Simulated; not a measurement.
# Property card for Al2GaN3

Computed with DFT PBE, scalar-relativistic, plane waves, PAW.

Settings: cutoff 420 eV, Γ-centred mesh 6×6×6 on the computed 12-atom cell, Gaussian smearing of 0.02 eV; no spin polarisation.

The structure is relaxed at this level of theory with its symmetry kept, and needn't be the ground state of this composition.

```
Al Ga N
1.0
     5.46853    0.00000    0.00000
    -2.73426    4.73588    0.00000
     0.00000    0.00000    5.10316
Al Ga N
4 2 6
Direct
  0.66880 0.00000 0.99726
  0.33120 0.33120 0.99726
  0.00000 0.66880 0.99726
  0.00000 0.00000 0.49864
  0.66667 0.33333 0.49852
  0.33333 0.66667 0.49852
  0.67553 0.00000 0.37155
  0.32447 0.32447 0.37155
  0.00000 0.67553 0.37155
  0.00000 0.00000 0.87386
  0.66667 0.33333 0.88702
  0.33333 0.66667 0.88702
```

Formation energy from the elements' standard states (uncorrected)?

-1.054 eV/atom.

Kohn–Sham band gap?

3.20 eV, indirect from (-0.026, 0.000, 0.000) to Γ.

Orbital (Löwdin) character of the top 1 eV of the valence band?

N 2p 89 %.

Orbital (Löwdin) character of the lowest 1 eV of the conduction band?

N 2s 39 %, Ga 4s 18 %, Al 3s 15 %, N 2p 15 %.

Electron masses at the edge by direction of the standard setting (m_e; one valley, along these axes only; no spin-orbit coupling)?

x: 0.26; y: 0.26; z: 0.25.

Hole masses at the edge by direction of the standard setting (m_e; one valley, along these axes only; no spin-orbit coupling)?

x: 2.2, 2.7, 0.27; y: 6.2, 3.3, 0.24; z: 0.52, 3.3, 0.34.

The cell was found from a structure generator's guess, not taken from experiment. Kohn–Sham gaps at this level usually fall short of measured ones. Löwdin shares on free-atom orbitals overweight diffuse shells in the empty bands.

Wall times with 12 atoms in the input, where recorded: PBE cell relaxation, 8.2 s; PBE single point, 21 s. They ran on 4 threads of Intel Xeon 6975P-C (Granite Rapids). Launch command: `dft run input.yaml --threads 4 --pin off --max-ram 8192MiB --backend cpu --events-out ev --progress --plain --runs-dir out`. This isn't a like-for-like benchmark. The hosts were shared, and the program was a development build.
